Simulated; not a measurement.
BAs (wurtzite) (r2SCAN geometry), in the program:

```
CELL_PARAMETERS angstrom
3.36545 0.00000 0.00000
-1.68273 2.91457 0.00000
0.00000 0.00000 5.57518
ATOMIC_POSITIONS crystal
B 0.33333 0.66667 0.00043
B 0.66667 0.33333 0.50043
As 0.33333 0.66667 0.37457
As 0.66667 0.33333 0.87457
```

G0W0@r2SCAN with 299 empty bands, a screening cutoff of 180 eV and a 6×6×4 mesh (PAW, contour deformation) gives 1.879 eV over the mesh points, from an r2SCAN gap of 1.326 eV; it sums over 317 bands with 313 plane waves in the screening and a wave cutoff of 500 eV. G0W0 here is at a finite number of bands, screening cutoff and k mesh, not at the basis limit. The cell comes from a prototype generator: it can be a known phase or a hypothetical one. Spin polarisation is off.

**Question.** Estimate the gap with frequency model Godby-Needs pole.

**Answer.** 1.832 eV (-0.047 eV), from a Kohn-Sham gap of 1.326 eV.

**Question.** Estimate the gap with starting point PBE0, with them a wave cutoff of 420 eV.

**Answer.** 2.159 eV (+0.280 eV), from a Kohn-Sham gap of 2.472 eV.

**Question.** Estimate the gap with potentials of the kind norm-conserving, with them a wave cutoff of 1230 eV.

**Answer.** 1.867 eV (-0.012 eV), from a Kohn-Sham gap of 1.318 eV.

**Question.** Another run gave a Kohn-Sham gap of 1.326 eV and a G0W0 gap of 1.916 eV, summing over 599 bands with 549 plane waves in the screening and a wave cutoff of 500 eV. What was changed?

**Answer.** Empty bands 581, screening cutoff 260 eV. The counts of bands and plane waves show that both rose or fell; the cutoff follows only within a few eV.

The runs are scalar-relativistic, without spin-orbit coupling.

The program warns that the k mesh is coarse for exact exchange in some of these runs, so their gaps aren't converged.

Time and hardware: 5 timed runs behind this (inputs of 4 atoms) took 26 to 91 s of wall time each (median 40 s), on one NVIDIA H100 GPU, with 2 threads of AMD EPYC 7R13 (Zen 3). The hosts were shared, so the times are rough. The program was a development build.
